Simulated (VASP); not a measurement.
# Ga₈O₁₁: nudged elastic band

Ga₈O₁₁, defect, 19 atoms in the cell. PBE, nudged elastic band; PAW potentials Ga_d, O (PBE set).

Path: a O atom hops into a neighbouring O vacancy; Moving images: 1; Charge of the cell: 2.

## Input

INCAR.step1:
```
SYSTEM = Ga8O11
PREC     = Normal         ! precision mode
ENCUT    = 400            ! plane-wave cutoff, eV
EDIFF    = 1E-6           ! SCF threshold, eV
ISMEAR   = 0              ! smearing method
SIGMA    = 0.05           ! smearing width, eV
LREAL    = .FALSE.        ! projectors in reciprocal space
LASPH    = .TRUE.         ! aspherical terms in the spheres
NELM     = 100            ! most SCF steps
ALGO     = Normal         ! electronic algorithm
LWAVE    = .FALSE.        ! write WAVECAR
LCHARG   = .FALSE.        ! write CHGCAR
ISYM     = 0            
NELECT   = 168.0        
IBRION   = 2              ! ionic algorithm
NSW      = 100            ! ionic steps
ISIF     = 2              ! what is computed and relaxed
EDIFFG   = -0.02          ! ionic threshold
POTIM    = 0.5            ! step
KPAR     = 8             
```

INCAR.step3, as INCAR.step1 but for:
```
- IBRION = 2
- NSW = 100
- ISIF = 2
- EDIFFG = -0.02
- POTIM = 0.5
+ IBRION = 1
+ POTIM = 0.3
+ NSW = 200
+ EDIFFG = -0.05
+ SPRING = -5
+ IMAGES = 1
```

KPOINTS:
```
k-points
0
Gamma
  5 3 3
```

00/POSCAR:
```
Ga8O11
1.0
    6.1070000000     -1.5185500000      0.0000000000
   12.2140000000      3.0371000000      0.0000000000
   -1.3859888959      0.0000000000      5.6300087380
Ga O
8 11
Direct
    0.3293816315      0.1625529049      0.6690897175
    0.3507271413      0.6679188234      0.6841459157
    0.6483674050      0.3309935248      0.3183786981
    0.6544569960      0.8262044692      0.3075058213
    0.9164785672      0.4513363779      0.2107563595
    0.9062518142      0.9579087532      0.2097016470
    0.1248370322      0.0322304724      0.7962197557
    0.0578629280      0.5707993615      0.7958979948
    0.5036371937      0.7509741788      0.7232277078
    0.4964720683      0.2490101598      0.3227258602
    0.4974224689      0.7461879109      0.2487012834
    0.8300457701      0.4081682687      0.4361761456
    0.8137305551      0.9129994253      0.4294035407
    0.1597878486      0.0861613613      0.5591759026
    0.1815152114      0.5843875093      0.5667122845
    0.8841061437      0.4121026195      0.8868816914
    0.8313062579      0.9335020230      0.8853732464
    0.1317006947      0.0913857496      0.1027972069
    0.1778122720      0.5731261064      0.1037292209
```

01/POSCAR:
```
Ga8O11
1.0
    6.1070000000     -1.5185500000      0.0000000000
   12.2140000000      3.0371000000      0.0000000000
   -1.3859888959      0.0000000000      5.6300087380
Ga O
8 11
Direct
    0.3402912923      0.1656718596      0.6625449070
    0.3479189669      0.6707494105      0.6755099253
    0.6592771678      0.3341123042      0.3118337347
    0.6516495894      0.8290349312      0.2988690932
    0.8956056504      0.4594451789      0.1944580406
    0.9239783798      0.9434476853      0.1940918501
    0.1039630954      0.0403392299      0.7799207009
    0.0755896312      0.5563373241      0.7802869981
    0.5028918233      0.7522850764      0.7244529002
    0.4997837609      0.2498920395      0.4871874842
    0.4966774492      0.7474991394      0.2499279018
    0.8349132759      0.4108954994      0.4256892587
    0.8158923236      0.9141977282      0.4185344014
    0.1646560348      0.0888886270      0.5486895023
    0.1836767391      0.5855863764      0.5558442794
    0.8759873875      0.4102505134      0.8792322761
    0.8265308978      0.9300807366      0.8780123135
    0.1235800946      0.0895331426      0.0951473024
    0.1730364401      0.5697031971      0.0963671300
```

02/POSCAR:
```
Ga8O11
1.0
    6.1070000000     -1.5185500000      0.0000000000
   12.2140000000      3.0371000000      0.0000000000
   -1.3859888959      0.0000000000      5.6300087380
Ga O
8 11
Direct
    0.3512009530      0.1687908143      0.6560000965
    0.3451107925      0.6735799976      0.6668739348
    0.6701869305      0.3372310836      0.3052887713
    0.6488421829      0.8318653932      0.2902323652
    0.8747327337      0.4675539800      0.1781597218
    0.9417049454      0.9289866175      0.1784820532
    0.0830891586      0.0484479873      0.7636216461
    0.0933163343      0.5418752868      0.7646760014
    0.5021464529      0.7535959741      0.7256780927
    0.5030954535      0.2507739193      0.6516491081
    0.4959324296      0.7488103680      0.2511545203
    0.8397807817      0.4136227301      0.4152023717
    0.8180540921      0.9153960310      0.4076652621
    0.1695242209      0.0916158926      0.5382031021
    0.1858382669      0.5867852436      0.5449762744
    0.8678686312      0.4083984072      0.8715828608
    0.8217555377      0.9266594503      0.8706513806
    0.1154594945      0.0876805356      0.0874973979
    0.1682606082      0.5662802879      0.0890050391
```

POSCAR.step1:
```
Ga8O11
1.0
    6.1070000000     -1.5185500000      0.0000000000
   12.2140000000      3.0371000000      0.0000000000
   -1.3859888959      0.0000000000      5.6300087380
Ga O
8 11
Direct
    0.3413400000      0.1706700000      0.6859800000
    0.3413400000      0.6706700000      0.6859800000
    0.6586600000      0.3293300000      0.3140200000
    0.6586600000      0.8293300000      0.3140200000
    0.9095000000      0.4547500000      0.2054000000
    0.9095000000      0.9547500000      0.2054000000
    0.0905000000      0.0452500000      0.7946000000
    0.0905000000      0.5452500000      0.7946000000
    0.5041000000      0.7520500000      0.7434000000
    0.4959000000      0.2479500000      0.2566000000
    0.4959000000      0.7479500000      0.2566000000
    0.8267000000      0.4133500000      0.4368000000
    0.8267000000      0.9133500000      0.4368000000
    0.1733000000      0.0866500000      0.5632000000
    0.1733000000      0.5866500000      0.5632000000
    0.8355000000      0.4177500000      0.8902000000
    0.8355000000      0.9177500000      0.8902000000
    0.1645000000      0.0822500000      0.1098000000
    0.1645000000      0.5822500000      0.1098000000
```

POSCAR.step2:
```
Ga8O11
1.0
    6.1070000000     -1.5185500000      0.0000000000
   12.2140000000      3.0371000000      0.0000000000
   -1.3859888959      0.0000000000      5.6300087380
Ga O
8 11
Direct
    0.3413400000      0.1706700000      0.6859800000
    0.3413400000      0.6706700000      0.6859800000
    0.6586600000      0.3293300000      0.3140200000
    0.6586600000      0.8293300000      0.3140200000
    0.9095000000      0.4547500000      0.2054000000
    0.9095000000      0.9547500000      0.2054000000
    0.0905000000      0.0452500000      0.7946000000
    0.0905000000      0.5452500000      0.7946000000
    0.5041000000      0.7520500000      0.7434000000
    0.5041000000      0.2520500000      0.7434000000
    0.4959000000      0.7479500000      0.2566000000
    0.8267000000      0.4133500000      0.4368000000
    0.8267000000      0.9133500000      0.4368000000
    0.1733000000      0.0866500000      0.5632000000
    0.1733000000      0.5866500000      0.5632000000
    0.8355000000      0.4177500000      0.8902000000
    0.8355000000      0.9177500000      0.8902000000
    0.1645000000      0.0822500000      0.1098000000
    0.1645000000      0.5822500000      0.1098000000
```

Commands (each step's output is kept before the next begins):
```
cat potpaw_PBE.64/Ga_d/POTCAR potpaw_PBE.64/O/POTCAR > POTCAR
cp INCAR.step1 INCAR
cp POSCAR.step1 POSCAR
mpirun -np 8 vasp_std > vasp.out
cp POSCAR.step2 POSCAR
mpirun -np 8 vasp_std > vasp.out
# 00 and 02 hold the relaxed ends, the second shifted as a whole so that the mean position stays; the images between are interpolated (pair-distance (IDPP))
cp INCAR.step3 INCAR
mpirun -np 8 vasp_std > vasp.out
```

## Result

- Barrier (eV): 0.790
- Barrier of the reverse step (eV): 0.790
- Energy of the second end over the first (eV): 0.000
- Top of the path (share of its length): 0.50
- Length of the path (Å): 2.43
- Steps of the band: 13
- Ionic steps, all stages: 113
- Electronic steps, all stages: 881

Energy along the relaxed band:

| Image | Distance along the path (Å) | Energy above the first end (eV) | Slope along the path (eV/Å) | Largest force across the path (eV/Å) |
|---|---|---|---|---|
| 0 | 0.000 | 0.000 | relaxed end |  |
| 1 | 1.216 | 0.790 | -0.002 | 0.047 |
| 2 | 2.431 | -0.000 | relaxed end |  |

The cell is Ga2O3 (20 atoms) with one O atom missing.

The two ends have the same energy within 0.01 eV.

Limits: the cell holds 19 atoms, so the vacancy or interstitial meets its own images and the barrier isn't that of a lone defect; the cell is charged against a uniform background; the barrier compares two equally charged cells; the middle image stays on the straight, symmetric line between the sites; a way around it wasn't tried; a single image in the middle can't show two humps with a dip between them, and says nothing of the springs.

VASP 6.6.1 took 4206 s on 8 cores (Intel Xeon Platinum 8488C (Sapphire Rapids)), a shared host.
